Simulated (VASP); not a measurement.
TaS2, 3 atoms in the cell. The cell holds a sheet with vacuum, 3 atoms: a = 3.318 Å, b = 3.318 Å, c = 30.040 Å, α = 90.00°, β = 90.00°, γ = 120.00°. The cell was built by a generator and needn't be a form met in nature.

| Property | Result |
| --- | --- |
| Program | VASP 6.6.1 |
| Task | single point |
| Functional | PBE |
| Dispersion | D4 |
| Potentials or basis | VASP PAW PBE potentials, release 64 (S, Ta_pv) |
| Cutoff | 520 eV |
| k mesh | 12 × 12 × 1 |
| Occupations | gaussian, width 0.08 eV |
| Spin | no spin polarisation |
| Dipole correction | yes |
| Further INCAR settings | ALGO = Normal; EDIFF = 1e-07; NBANDS = 18 |

Potentials or basis: VASP PAW PBE potentials, release 64 (S, Ta_pv).

Launch:

```sh
$ cat potpaw_PBE.64/S/POTCAR potpaw_PBE.64/Ta_pv/POTCAR > POTCAR
$ mpirun -np 1 vasp_std > vasp.out
```

Hardware: 1 thread of Intel(R) Xeon(R) Platinum 8375C CPU @ 2.90GHz (Ice Lake), on a shared host.

Q: How long does it take, and how much memory?

A: It took 5.8 min on 1 thread of Intel(R) Xeon(R) Platinum 8375C CPU @ 2.90GHz (Ice Lake), on a shared host, peak memory 0.45 GiB. Counts: scf iterations 25, k points 19.
